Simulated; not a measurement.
**Structures of In3W: which is lowest?**

Plane-wave DFT with scalar-relativistic PAW potentials, cutoff 500 eV, Γ-centred meshes chosen by cell and gap, Gaussian smearing with energies taken to zero width. Every cell was relaxed (cell and atoms) in a run of its own, within the symmetry of its start. Functional: r2SCAN.

Relaxed structures (starts from databases or built by putting these elements on another compound's sites):
A. Pm-3m, 4 atoms in the computed cell, a = 4.331 Å; sites (symmetry × multiplicity) In 4/mm.m × 3, W m-3m × 1; start: built
B. Pm-3n, 8 atoms in the computed cell, a = 5.494 Å; sites (symmetry × multiplicity) In -4m.2 × 6, W m-3. × 2; start: built

Task: Rank them by energy. Could pressure change the order?

Result:
| structure | group | E − E(lowest) (meV/atom) | V (Å³/atom) | gap on mesh (eV) |
| --- | --- | --- | --- | --- |
| B | Pm-3n | 0.0 | 20.73 | 0.00 |
| A | Pm-3m | 49 | 20.30 | 0.00 |

B is lowest, 49 meV/atom under A. The two lowest differ in volume by under 3 %, too little for a first-order estimate of what pressure does to that pair (other pairs aren't weighed here); with rigid cells even 3 % in favour of the higher one would need about 13 GPa. Other structures may lie lower than all of these, and vibrations aren't counted.

Spin-orbit coupling is left out, which matters for the bands of heavy elements.

Of two timed runs behind this (r2SCAN cell relaxation; inputs of 4 to 8 atoms), the shorter needed 2 min of wall time and the longer 5.4 min, on one thread of Intel Xeon Platinum 8259CL (Skylake/Cascade Lake). Launch command: `dft run input.yaml --threads 1 --pin off --max-ram 2560MiB --backend cpu --events-out ev --progress --plain --runs-dir out`. The hosts were shared, and the program was a development build.
